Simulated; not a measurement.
# YbZn₃ (AuCu3-type structure)

Method: PBE, scalar-relativistic; no spin polarisation; PAW, 420 eV, 8×8×8 k-mesh, Gaussian smearing of 0.05 eV; PAW files: the program's generated set soft_2.

```cif
data_structure
_symmetry_space_group_name_H-M 'Pm-3m'
_symmetry_Int_Tables_number 221
_cell_length_a 4.2815
_cell_length_b 4.2815
_cell_length_c 4.2815
_cell_angle_alpha 90.000
_cell_angle_beta 90.000
_cell_angle_gamma 90.000
_cell_volume 78.48
loop_
_atom_site_label
_atom_site_type_symbol
_atom_site_symmetry_multiplicity
_atom_site_Wyckoff_symbol
_atom_site_fract_x
_atom_site_fract_y
_atom_site_fract_z
_atom_site_occupancy
Yb1 Yb 1 a 0.00000 0.00000 0.00000 1
Zn1 Zn 3 c 0.00000 0.50000 0.50000 1
```

The structure was built from a prototype; whether the compound forms in it isn't claimed.

The cell above was scaled in volume, its shape and atoms being fixed by the lattice's symmetry. Energies are counted from the cell above.

| V (Å³/atom) | ΔE (meV/atom) | P (GPa) |
| --- | --- | --- |
| 18.54 | 10.1 | 3.2 |
| 18.84 | 5.2 | 2.2 |
| 19.23 | 1.2 | 1.0 |
| 19.62 | 0.0 | 0.0 |
| 20.01 | 1.1 | -0.9 |
| 20.41 | 4.4 | -1.7 |
| 20.99 | 12.6 | -2.8 |
| 21.58 | 24.4 | -3.6 |

Q: What do the points give for the equilibrium volume, the bulk modulus and its pressure derivative (third-order Birch–Murnaghan)?

A: V0 = 19.62 Å³/atom, B0 = 48 GPa, B0′ = 5.1.

B0·V0 = 48.4 GPa × 19.62 Å³ = 5.93 eV/atom sets the scale: near the minimum ΔE ≈ ½ B0 V0 x², with x = V/V0 − 1, and a pressure of 0.5 GPa squeezes the volume by about 1 %. At the ends of the curve: x = −5.5 % predicts 9.0 meV/atom and the run gives 10.1; x = +10.0 % predicts 29.6 meV/atom and the run gives 24.4. Compression costs more and expansion less than the parabola says, since the crystal stiffens as it shrinks; B0′ measures that.

Without a U the 4f levels of Yb lie too near the Fermi level, so their share of the states there, and what hangs on it, is overstated. No spin–orbit coupling, a notable omission for heavy elements. Spin polarisation wasn't allowed in this run, so with an open shell this may not be the ground state. The run is a metal.

Timing: 8 of the runs behind this (PBE single point; inputs of 4 atoms) took 2.9 to 22 s of wall time each (median 3.4 s), on 2 threads of Arm Neoverse V2. Launch command: `dft run input.yaml --threads 2 --pin off --max-ram 2662MiB --backend cpu --events-out ev --progress --plain --runs-dir out`. The hosts were shared with other jobs. The program was a development build.
